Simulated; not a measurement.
# LaSi: Cu on a Si site

Computed with a plane-wave PAW code (scalar-relativistic, PAW set soft_2): PBE, no spin polarisation, 420 eV cutoff, k-mesh 3×3×3.

The relaxed host crystal (no gap at this level of theory):

```yaml
crystal:
  lattice:
    - [8.45501, 0.00000, 0.00000]
    - [0.00000, 4.01021, 0.00000]
    - [0.00000, 0.00000, 6.05906]
  atoms:
    - { symbol: La, position: [0.82016, 0.25000, 0.11366] }
    - { symbol: La, position: [0.32016, 0.25000, 0.38634] }
    - { symbol: La, position: [0.17984, 0.75000, 0.88634] }
    - { symbol: La, position: [0.67984, 0.75000, 0.61366] }
    - { symbol: Si, position: [0.96669, 0.25000, 0.61661] }
    - { symbol: Si, position: [0.46669, 0.25000, 0.88339] }
    - { symbol: Si, position: [0.03331, 0.75000, 0.38339] }
    - { symbol: Si, position: [0.53331, 0.75000, 0.11661] }
```

Supercell of 32 atoms, rows of the matrix [[0,-2,1],[0,2,1],[-1,0,-1]] times the cell vectors; Cu on a Si site at (0.967, 0.250, 0.617) in fractions of the cell above. Atoms are relaxed at the host's cell.

Distances from the Cu atom (Å), by shell of the perfect crystal:

| shell | perfect crystal | relaxed, charge 0 |
| --- | --- | --- |
| 2 Si | 2.52 | 2.45 |
| 4 La | 3.15 | 3.17 (3.15 to 3.18) |
| 3 La | 3.28 (3.26 to 3.30) | 3.28 (3.21 to 3.42) |
| 2 Si | 4.01 | 4.05 |

```tsv
charge	gap of the cell on the mesh (eV)
0	0.00
```

Formation energy of the neutral defect: 1.10 eV, taking atoms from and to the elements' standard states (no corrections for gases), so it belongs to those chemical potentials alone.

Relaxed cell at charge 0:

```
LaSi Cu_Si charge 0
1.0
     0.0000   -8.0204    6.0591
     0.0000    8.0204    6.0591
    -8.4550    0.0000   -6.0591
La Cu Si
16 1 15
Direct
  0.3355 0.9605 0.1814
  0.5829 0.7084 0.1789
  0.0834 0.2079 0.1789
  0.8372 0.4622 0.1827
  0.7216 0.3466 0.6777
  0.9695 0.0968 0.6807
  0.4718 0.5945 0.6807
  0.2198 0.8448 0.6771
  0.9182 0.7928 0.8205
  0.1678 0.5432 0.8205
  0.6678 0.0437 0.8249
  0.4187 0.2928 0.8249
  0.5278 0.4047 0.3161
  0.7797 0.1528 0.3161
  0.2792 0.6565 0.3210
  0.0315 0.9042 0.3210
  0.4989 0.1239 0.0253
  0.7619 0.8818 0.0314
  0.2568 0.3869 0.0314
  0.0143 0.6393 0.0339
  0.8944 0.5194 0.5312
  0.1468 0.2703 0.5348
  0.6453 0.7718 0.5348
  0.3993 0.0243 0.5375
  0.7398 0.6103 0.9663
  0.9853 0.3648 0.9663
  0.4907 0.8625 0.9672
  0.2375 0.1157 0.9672
  0.3543 0.2289 0.4669
  0.6039 0.9793 0.4669
  0.1054 0.4776 0.4680
  0.8526 0.7304 0.4680
```

Caveats: small supercell, so energies and levels can be off by tenths of an eV; the atoms kept the symmetry of the start, so a distorted state could lie lower; the structure is a trial one, which the measured volume doesn't suit well.

Wall-clock times, where recorded: PBE single point (32 atoms), 5.9 s; PBE cell relaxation (2 runs, 8 atoms), 13 to 27 s each; PBE relaxation (32 atoms), 78 s. They ran on 8 threads of Intel Xeon 6975P-C (Granite Rapids). Launch command: `dft run input.yaml --threads 8 --pin off --max-ram 14336MiB --backend cpu --events-out ev --progress --plain --runs-dir out`. This isn't a like-for-like benchmark. The machines were shared with other jobs. The program was a development build.
